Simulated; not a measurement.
The cell is Al₃GaSb₄, ordered on the zincblende lattice (Pmm2) with 8 atoms a cell; cell and atoms were relaxed with r2SCAN. The symmetry is Pmm2 (No. 25, orthorhombic); conventional cell a = 4.365 Å, b = 8.723 Å, c = 6.160 Å, 29.32 Å³ an atom. Around Al lie 4 Sb at 2.67 Å; around Sb lie 1 Ga at 2.66 Å and 3 Al at 2.67–2.68 Å; around Al lie 4 Sb at 2.67–2.68 Å; around Sb lie 4 Al at 2.67 Å; around Ga lie 4 Sb at 2.66 Å; around Sb lie 2 Ga at 2.66 Å and 2 Al at 2.67 Å.

```
CELL_PARAMETERS angstrom
4.36477 0.00000 0.00000
0.00000 8.72321 0.00000
0.00000 0.00000 6.16041
ATOMIC_POSITIONS crystal
Al 0.00000 0.74906 0.00006
Sb 0.50000 0.74912 0.25042
Al 0.50000 0.00000 0.50061
Sb 0.00000 0.00000 0.75101
Al 0.00000 0.25094 0.00006
Sb 0.50000 0.25088 0.25042
Ga 0.50000 0.50000 0.49966
Sb 0.00000 0.50000 0.74777
```

The questions ask for values computed with an electronic-structure code on this geometry. No magnetic order. The prototype was imposed, so other structures may be more stable.

Question: Is there a gap with r2SCAN, and of what kind?

Answer: The r2SCAN gap is indirect, 1.07 eV (Γ to Z), below the direct gap of 1.31 eV at Γ.

Question: Estimate the gap with PBE on 6×4×4.

Answer: The PBE gap is indirect, 0.76 eV (Γ to Z), below the direct gap of 0.93 eV at Γ. The gap differs by -0.31 eV from r2SCAN's.

Question: What does PBE+SOC give for the gap (6×4×4 mesh)?

Answer: The PBE+SOC gap is indirect, 0.56 eV (Γ to Z), below the direct gap of 0.72 eV at Γ. Spin-orbit coupling itself accounts for -0.21 eV. The gap differs by -0.51 eV from r2SCAN's.

Question: What do these levels agree on?

Answer: Spin-orbit coupling moves the least or the direct gap by up to 0.21 eV, so it has to be included where a tenth of an eV counts. All these functionals give a gap of the same kind, indirect.

Only the levels marked +SOC include spin-orbit coupling.

Set aside, since their points miss a band edge that the other levels read or their mesh is too coarse: HSE06, PBE0.

Cost: 5 timed runs behind this (inputs of 8 atoms) took 31 s to 2.3 min of wall time each (median 41 s), on 2 threads of AMD EPYC 7R13 (Zen 3), plus one NVIDIA H100 GPU for one of the runs. For example: r2SCAN single point, 31 s on 2 threads; PBE band structure, 38 s on 2 threads; PBE relaxation, 56 s on 2 threads; r2SCAN relaxation, 2.3 min on 2 threads. Launch command of the longest: `dft run input.yaml --threads 2 --pin off --max-ram 29491MiB --backend cpu --events-out ev --progress --plain --runs-dir out`. This isn't a like-for-like benchmark. The hosts were shared, so the times are rough. The program was a development build.
